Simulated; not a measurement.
H started in the widest void in wurtzite GaN, 97 atoms, charge −1

All numbers come from an electronic-structure code (PAW, plane waves, no spin–orbit coupling) at the single k point (¼, ¼, ¼) without its symmetry partners. The atoms were relaxed with PBEsol in a fixed cell; other functionals are single points on those atoms unless said otherwise. The valence top and gap of the host come from its small cell on a dense mesh, with the band extrema sought between the mesh points, lined up by the mean potential, PBEsol gap 1.87 eV, HSE06 gap 3.19 eV, r²SCAN gap 2.35 eV. The charge correction uses an assumed dielectric constant of 9.5.

Cell: a = 9.548 Å, b = 11.025 Å, c = 10.371 Å, α = 90.00°, β = 90.00°, γ = 90.00°.

Nearest atoms after relaxation, from the placed atom (for vacancies from the middle of the vacant sites): Ga at 1.84 Å, Ga at 1.84 Å, Ga at 1.84 Å, N at 2.30 Å, N at 2.30 Å, N at 2.30 Å, N at 2.38 Å, N at 2.38 Å.

Chemical potentials μ are those of reference phases of the elements at zero temperature by the same functional (the usual solids, diamond for C, grey Sn, and the molecules H2, N2, O2, F2, Cl2, Br2 and S8).

| functional | E(defect) − E(host) − Σ nμ + q·E_VBM (eV) | monopole (eV) | alignment (eV) | formation energy at E_F = VBM (eV) | moment (μB) | wall time, shared host |
| --- | --- | --- | --- | --- | --- | --- |
| PBEsol | 3.89 | 0.21 | -0.02 | 4.08 | 0 (no spin) | 10 s on NVIDIA GB300 (relaxation) |
| HSE06 | 4.88 | 0.21 | -0.02 | 5.07 | 0 (no spin) | 55 s on NVIDIA GB300 |
| r²SCAN | 4.28 | 0.21 | -0.02 | 4.47 | 0 (no spin) | 7.2 s on NVIDIA GB300 |

HSE06 one-electron levels near the gap (the ten most localised at most), from the host's valence top, not corrected for the charge's images:

| level (eV) | spin | filling | atoms sharing it | element of the atom with most weight |
| --- | --- | --- | --- | --- |
| -0.25 | both | 2.00 | 60.8 | spread |
| -0.14 | both | 2.00 | 55.4 | spread |
| 1.11 | both | 2.00 | 6.4 | H |

r²SCAN one-electron levels near the gap (the ten most localised at most), from the host's valence top, not corrected for the charge's images:

```csv
level (eV),spin,filling,atoms sharing it,element of the atom with most weight
-0.23,both,2.00,61.4,spread
-0.12,both,2.00,55.7,spread
1.02,both,2.00,6.7,H
```

All elements are taken at their own reference at once; growth conditions shift these energies, within the limits that competing phases set.

One k point and a cell of this size can leave errors of several tenths of an eV in such numbers.
